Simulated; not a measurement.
## Structures of Mg₃C: which is lowest?

Plane-wave DFT with scalar-relativistic PAW potentials, cutoff 420 eV, Γ-centred meshes chosen by cell and gap, Gaussian smearing with energies taken to zero width. Every cell was relaxed (cell and atoms) in a run of its own, within the symmetry of its start. Functional: PBE.

Relaxed structures (starts from databases or built by putting these elements on another compound's sites):
A. P6_3/mmc, 8 atoms in the computed cell, a = 7.932 Å, c = 2.968 Å; sites (symmetry × multiplicity) Mg mm2 × 6, C -6m2 × 2; start: built
B. Pm-3n, 8 atoms in the computed cell, a = 5.127 Å; sites (symmetry × multiplicity) Mg -4m.2 × 6, C m-3. × 2; start: built
C. P6_3/mcm, 8 atoms in the computed cell, a = 5.720 Å, c = 5.141 Å; sites (symmetry × multiplicity) Mg m2m × 6, C -3.m × 2; start: built

Q: Rank them by energy. Could pressure change the order?

A:
| structure | group | E − E(lowest) (meV/atom) | V (Å³/atom) | gap on mesh (eV) |
| --- | --- | --- | --- | --- |
| C | P6_3/mcm | 0.0 | 18.21 | 0.00 |
| A | P6_3/mmc | 135 | 20.21 | 0.00 |
| B | Pm-3n | 561 | 16.85 | 0.00 |

C is lowest, 135 meV/atom under A. B is denser by 1.36 Å³/atom, so pressure favours it: ΔE/ΔV, with ΔE in eV and 1 eV/Å³ = 160.2 GPa, gives about 66 GPa for equal enthalpy if both cells were rigid; at such pressures compression changes ΔV much, so this is a scale only. Other structures may lie lower than all of these, and vibrations aren't counted.

Cost: 3 timed runs behind this (PBE cell relaxation; inputs of 8 atoms) took 72 s to 5.1 min of wall time each, on one thread of Intel Xeon Platinum 8259CL (Skylake/Cascade Lake). Launch command: `dft run input.yaml --threads 1 --pin off --max-ram 2560MiB --backend cpu --events-out ev --progress --plain --runs-dir out`. The hosts were shared, so the times are rough. The program was a development build.
